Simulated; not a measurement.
# Optical constants of HgGe3

All numbers below come from DFT PBE, scalar-relativistic, plane waves, PAW. Settings: 420 eV plane-wave cutoff, Γ-centred 10×10×10 mesh, Fermi-Dirac smearing of 0.15 eV. No spin polarisation.

The cell, relaxed at this level:
```xyz
4
Lattice="4.3807 0.0000 0.0000 0.0000 4.3807 0.0000 0.0000 0.0000 4.3807" Properties=species:S:1:pos:R:3 pbc="T T T"
Ge    0.0000    2.1904    2.1904
Ge    2.1904    0.0000    2.1904
Ge    2.1904    2.1904    0.0000
Hg    0.0000    0.0000    0.0000
```

The cell was built by swapping an element in a database structure (itself possibly hypothetical) and relaxing; it need not be the stable form of this composition. In a metal these results depend on the k mesh and the smearing. Spin–orbit coupling is left out, which matters for heavy elements.

Independent-particle response (no local fields, no excitons) on a 16×16×16 mesh, broadened by 0.1 eV; the Drude term is undamped and its weight carries the smearing above, which sets much of it in a semimetal. The run couldn't bound its error over part or most of this range, so small peaks and near ties are unsure. Light polarised along z. ε₁ lacks the small share of bands above those solved.

Problem. Tabulate n, κ, the reflectivity and the absorption coefficient against photon energy.

Solution.
```
E (eV) n      κ     R  α (10⁵ cm⁻¹)
   0.3  3.02  26.45  0.98          8.04
   0.7  3.87  12.78  0.92          9.07
   1.1  3.38   9.21  0.87         10.27
   1.5  2.91   6.62  0.80         10.07
   1.9  2.71   6.58  0.81         12.67
   2.3  2.48   6.02  0.80         14.04
   2.7  1.61   5.32  0.82         14.57
   3.1  1.11   4.78  0.84         15.02
   3.5  0.82   4.27  0.85         15.14
   3.9  0.61   3.78  0.86         14.94
   4.3  0.49   3.36  0.85         14.63
   4.7  0.44   3.05  0.84         14.55
   5.1  0.33   2.74  0.86         14.14
   5.5  0.33   2.45  0.83         13.65
   5.9  0.30   2.24  0.82         13.38
   6.3  0.31   2.04  0.79         13.02
   6.7  0.37   1.84  0.72         12.53
   7.1  0.44   1.72  0.65         12.38
   7.5  0.47   1.67  0.62         12.72
   7.9  0.43   1.64  0.64         13.16
   8.3  0.39   1.54  0.64         12.98
   8.7  0.36   1.45  0.63         12.83
   9.1  0.36   1.34  0.60         12.32
   9.5  0.40   1.30  0.56         12.47
   9.9  0.37   1.26  0.58         12.67
  10.3  0.33   1.21  0.59         12.60
  10.7  0.34   1.12  0.56         12.13
```

Problem. Where is the highest local maximum of ε₂ between 0.3 and 11 eV?

Solution. At 1.6 eV, where ε₂ = 41.1.

The run behind this (4 atoms in its input, 3 SCF iterations) took 2.7 min on one thread (processor not recorded). The program was a development build.
